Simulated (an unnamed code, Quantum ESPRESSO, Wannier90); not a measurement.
# Ballistic channels from Wannier functions: straight chain of alternating Mg and O, spacing 1.92 Å, part 2 of 4

Aim: a Wannier model and the conductance steps that follow from it, for this wire: straight chain of alternating Mg and O, spacing 1.92 Å.

Quantum ESPRESSO 7.5 and Wannier90 3.1.0; plane-wave DFT, LDA, GBRV ultrasoft pseudopotentials; cross-check by the unnamed code with PAW datasets.

So far. Step 2 (Ground state): The run needed 12 iterations to bring the estimated error under 1e-07 Ry.

**4. Neighbour list from wannier90 -pp**

Level of this step: maximally localised Wannier functions and ballistic conductance; plane-wave DFT, LDA, GBRV ultrasoft pseudopotentials (Wannier90).

The .win file sets projections and windows: states in the frozen window are kept exactly, the outer window gives room to disentangle.

The input, wan.win:

```
num_wann = 8
num_bands = 22
num_iter = 200
num_print_cycles = 20
conv_tol = 1e-8
conv_window = 5
guiding_centres = true
dis_num_iter = 1500
dis_conv_tol = 1e-8
dis_win_min = -14.1603
dis_win_max = 5.8397
dis_froz_max = -1.6603
search_shells = 120
fermi_energy = -3.1603

transport = true
transport_mode = bulk
one_dim_axis = z
dist_cutoff = 19.08
dist_cutoff_mode = one_dim
tran_win_min = -4.0
tran_win_max = 2.0
tran_energy_step = 0.02

bands_plot = true
bands_num_points = 96
begin kpoint_path
G 0.0 0.0 0.0 Z 0.0 0.0 0.5
end kpoint_path

begin projections
Mg:s;p
O:s;p
end projections

begin unit_cell_cart
ang
  8.0000000000 0.0000000000 0.0000000000
  0.0000000000 8.0000000000 0.0000000000
  0.0000000000 0.0000000000 3.8366000000
end unit_cell_cart

begin atoms_frac
  Mg 0.0000000000 0.0000000000 0.0000000000
  O  0.0000000000 0.0000000000 0.5000000000
end atoms_frac

mp_grid = 1 1 10
begin kpoints
  0.0 0.0 0.0000000000
  0.0 0.0 0.1000000000
  0.0 0.0 0.2000000000
  0.0 0.0 0.3000000000
  0.0 0.0 0.4000000000
  0.0 0.0 0.5000000000
  0.0 0.0 0.6000000000
  0.0 0.0 0.7000000000
  0.0 0.0 0.8000000000
  0.0 0.0 0.9000000000
end kpoints
```

The run is started by

```
$ OMP_NUM_THREADS=1 wannier90.x -pp wan > wan.pp.log
```

Log:

```text
+---------------------------------------------------+
             |                                                   |
             |                   WANNIER90                       |
             |                                                   |
             +---------------------------------------------------+
             |                                                   |
             |        Welcome to the Maximally-Localized         |
             |        Generalized Wannier Functions code         |
             |                             |
             |                                                   |
             |                                                   |
             |  Wannier90 Developer Group:                       |
             |    Giovanni Pizzi    (EPFL)                       |
             |    Valerio Vitale    (Cambridge)                  |
             |    David Vanderbilt  (Rutgers University)         |
             |    Nicola Marzari    (EPFL)                       |
             |    Ivo Souza         (Universidad del Pais Vasco) |
             |    Arash A. Mostofi  (Imperial College London)    |
             |    Jonathan R. Yates (University of Oxford)       |
             |                                                   |
             |  For the full list of Wannier90 3.x authors,      |
             |  please check the code documentation and the      |
             |  README on the GitHub page of the code            |
             |                                                   |
             |                                                   |
             |  Please cite                                      |
             |                                                   |
             |  [ref] "Wannier90 as a community code:            |
             |        new features and applications",            |
             |        G. Pizzi et al., J. Phys. Cond. Matt. 32,  |
             |        165902 (2020).                             |
             |            |
             |                                                   |
             |  in any publications arising from the use of      |
             |  this code. For the method please cite            |
             |                                                   |
             |  [ref] "Maximally Localized Generalised Wannier   |
             |         Functions for Composite Energy Bands"     |
             |         N. Marzari and D. Vanderbilt              |
             |         Phys. Rev. B 56 12847 (1997)              |
             |                                                   |
             |  [ref] "Maximally Localized Wannier Functions     |
             |         for Entangled Energy Bands"               |
             |         I. Souza, N. Marzari and D. Vanderbilt    |
             |         Phys. Rev. B 65 035109 (2001)             |
             |                                                   |
             |                                                   |
             | Copyright (c) 1996-2020                           |
             |        The Wannier90 Developer Group and          |
             |        individual contributors                    |
             |                                                   |
             |      Release: 3.1.0        5th March    2020      |
             |                                                   |
             | This program is free software; you can            |
             | redistribute it and/or modify it under the terms  |
             | of the GNU General Public License as published by |
             | the Free Software Foundation; either version 2 of |
             | the License, or (at your option) any later version|
             |                                                   |
             | This program is distributed in the hope that it   |
             | will be useful, but WITHOUT ANY WARRANTY; without |
             | even the implied warranty of MERCHANTABILITY or   |
             | FITNESS FOR A PARTICULAR PURPOSE. See the GNU     |
             | General Public License for more details.          |
             |                                                   |
             | You should have received a copy of the GNU General|
             | Public License along with this program; if not,   |
             | write to the Free Software Foundation, Inc.,      |
             | 675 Mass Ave, Cambridge, MA 02139, USA.           |
             |                                                   |
             +---------------------------------------------------+
[date or host left out]
             +---------------------------------------------------+

 ******************************************************************************
 * -> Using CODATA 2006 constant values                                       *
 *    (                      *
 * -> Using Bohr value from CODATA                                            *
 ******************************************************************************

 Running in serial (with parallel executable)

                                    ------
                                    SYSTEM
                                    ------

                              Lattice Vectors (Ang)
                    a_1     8.000000   0.000000   0.000000
                    a_2     0.000000   8.000000   0.000000
                    a_3     0.000000   0.000000   3.836600

                   Unit Cell Volume:     245.54240  (Ang^3)

                        Reciprocal-Space Vectors (Ang^-1)
                    b_1     0.785398   0.000000   0.000000
                    b_2     0.000000   0.785398   0.000000
                    b_3     0.000000   0.000000   1.637696

 *----------------------------------------------------------------------------*
 |   Site       Fractional Coordinate          Cartesian Coordinate (Ang)     |
 +----------------------------------------------------------------------------+
 | Mg   1   0.00000   0.00000   0.00000   |    0.00000   0.00000   0.00000    |
 | O    1   0.00000   0.00000   0.50000   |    0.00000   0.00000   1.91830    |
 *----------------------------------------------------------------------------*
                                ------------
                                K-POINT GRID
                                ------------

             Grid size =  1 x  1 x 10      Total points =   10

 *---------------------------------- MAIN ------------------------------------*
 |  Number of Wannier Functions               :                 8             |
[...]
|  Write on-site energies <0n|H|0n> to file  :                 F             |
 |  Use guiding centre to control phases      :                 T             |
 |  Use phases for initial projections        :                 F             |
 |  Iterations before starting guiding centres:                 0             |
 |  Iterations between using guiding centres  :                 1             |
 *----------------------------------------------------------------------------*
 *------------------------------- DISENTANGLE --------------------------------*
 |  Using band disentanglement                :                 T             |
 |  Total number of iterations                :              1500             |
 |  Mixing ratio                              :             0.500             |
 |  Convergence tolerence                     :         1.000E-08             |
 |  Convergence window                        :                 3             |
 *----------------------------------------------------------------------------*
 *-------------------------------- PLOTTING ----------------------------------*
 |  Plotting interpolated bandstructure       :                 T             |
 |   Number of K-path sections                :                 1             |
 |   Divisions along first K-path section     :                96             |
 |   Output format                            :           gnuplot             |
 |   Output mode                              :               s-k             |
 *----------------------------------------------------------------------------*
 |   K-space path sections:                                                   |
 |    From: G       0.000  0.000  0.000     To: Z       0.000  0.000  0.500   |
 *----------------------------------------------------------------------------*
 *------------------------------- TRANSPORT ----------------------------------*
 |  Transport mode                            :              bulk             |
 |   Hamiltonian from external files          :                 F             |
 |   System extended in                       :                 z             |
 |   Centre of the unit cell to which WF are translated (fract. coords):      |
 |                                       0.000000,    0.000000,    0.000000   |
 |  Fermi energy (eV)                         :            -3.160             |
 *----------------------------------------------------------------------------*

 *---------------------------------- K-MESH ----------------------------------*
 +----------------------------------------------------------------------------+
 |                    Distance to Nearest-Neighbour Shells                    |
 |                    ------------------------------------                    |
 |          Shell             Distance (Ang^-1)          Multiplicity         |
 |          -----             -----------------          ------------         |
 |             1                   0.163770                      2            |
 |             2                   0.327539                      2            |
 |             3                   0.491309                      2            |
 |             4                   0.655078                      2            |
 |             5                   0.785398                      4            |
 |             6                   0.802291                      8            |
 |             7                   0.818848                      2            |
 |             8                   0.850960                      8            |
 |             9                   0.926410                      8            |
 |            10                   0.982618                      2            |
 |            11                   1.022731                      8            |
 |            12                   1.110721                      4            |
 |            13                   1.122729                      8            |
 |            14                   1.134620                      8            |
 |            15                   1.146387                      2            |
 |            16                   1.158008                      8            |
[...]
|           113                   2.850673                     16            |
 |           114                   2.860084                      8            |
 |           115                   2.869443                      8            |
 |           116                   2.874098                     16            |
 |           117                   2.888072                     16            |
 |           118                   2.888091                     16            |
 |           119                   2.892745                      8            |
 |           120                   2.906576                     16            |
 +----------------------------------------------------------------------------+
 | The b-vectors are chosen automatically                                     |
 | The following shells are used:   1,  5                                     |
 +----------------------------------------------------------------------------+
 |                        Shell   # Nearest-Neighbours                        |
 |                        -----   --------------------                        |
 |                          1               2                                 |
 |                          5               4                                 |
 +----------------------------------------------------------------------------+
 | Completeness relation is fully satisfied [Eq. (B1), PRB 56, 12847 (1997)]  |
 +----------------------------------------------------------------------------+
 |                  b_k Vectors (Ang^-1) and Weights (Ang^2)                  |
 |                  ----------------------------------------                  |
 |            No.         b_k(x)      b_k(y)      b_k(z)        w_b           |
 |            ---        --------------------------------     --------        |
 |             1         0.000000    0.000000    0.163770    18.642464        |
 |             2         0.000000    0.000000   -0.163770    18.642464        |
 |             3         0.785398    0.000000    0.000000     0.810569        |
 |             4         0.000000    0.785398    0.000000     0.810569        |
 |             5         0.000000   -0.785398    0.000000     0.810569        |
 |             6        -0.785398    0.000000    0.000000     0.810569        |
 +----------------------------------------------------------------------------+
 |                           b_k Directions (Ang^-1)                          |
 |                           -----------------------                          |
 |            No.           x           y           z                         |
 |            ---        --------------------------------                     |
 |             1         0.000000    0.000000    0.163770                     |
 |             2         0.785398    0.000000    0.000000                     |
 |             3         0.000000    0.785398    0.000000                     |
 +----------------------------------------------------------------------------+

 *============================================================================*

 Starting a new Wannier90 calculation ...

 Exiting... wan.nnkp written.
```

**5. Overlaps and projections**

pw2wannier90.x computes the overlaps between neighbouring k-points and the projections.

The input, wan.p2w.in:

```
&inputpp
  prefix = 'nscf'
  outdir = './out'
  seedname = 'wan'
  write_mmn = .true.
  write_amn = .true.
  write_unk = .false.
/
```

The run is started by

```
$ OMP_NUM_THREADS=1 mpirun -n 2 pw2wannier90.x -in wan.p2w.in > wan.p2w.out
```

Log:

```text
[banner, memory and clock lines left out]
Program PW2WANNIER v.7.5 starts

          URL

     Reading nscf_save data

     ./out/nscf.save/

     IMPORTANT: XC functional enforced from input :
     Exchange-correlation= PZ
                           (   1   1   0   0   0   0   0)
     Any further DFT definition will be discarded
     Please, verify this is what you really want

     Check: negative core charge=   -0.000001

     negative rho (up, down):  1.438E-04 0.000E+00
     Reading collected, re-writing distributed wavefunctions

      Spin CASE ( default = unpolarized )

  Wannier mode is: standalone

  -----------------
  *** Reading nnkp
  -----------------

  Checking info from wannier.nnkp file

  - Real lattice is ok
  - Reciprocal lattice is ok
  - K-points are ok
  - Number of wannier functions is ok (  8)
  - All guiding functions are given

  Projections:
    0.000000    0.000000    0.000000  0  1  1    1.000000
    0.000000    0.000000    0.000000  1  1  1    1.000000
    0.000000    0.000000    0.000000  1  2  1    1.000000
    0.000000    0.000000    0.000000  1  3  1    1.000000
    0.000000    0.000000    0.239787  0  1  1    1.000000
    0.000000    0.000000    0.239787  1  1  1    1.000000
    0.000000    0.000000    0.239787  1  2  1    1.000000
    0.000000    0.000000    0.239787  1  3  1    1.000000

  Reading data about k-point neighbours

  All neighbours are found

  Opening pp-files

  *** Compute  A projections

  Number of local k points =       10
       1       2       3       4       5       6       7       8       9      10
  AMN calculated

  ---------------
  *** Compute  M
  ---------------

  Number of local k points =       10
       1       2       3       4       5       6       7       8       9      10
  MMN calculated

  *** Orbital terms are not computed

  *** SHC terms are not computed

  ----------------
  *** Write bands
  ----------------

  *** Plot info is not printed

  *** Parity info is not printed

  ------------
  *** Stop pp
  ------------

     Internal routines:
```

(Part 2 of 4 ends here.)

[Logs are printed without paths, hosts, clocks, repeated set-up lines and the standing remarks that a program may print on its own settings, such as how far it seeks lower states.]

[Hosts, paths, dates, database ids (printed as entryN), source tags and the programs' standing remarks are cut or masked in the printed files.]

[Maps of the electrostatic potential energy from the unnamed code leave out the sawtooth potential of an applied field or a dipole correction, so their vacuum need not be flat; planar profiles and work functions include it.]
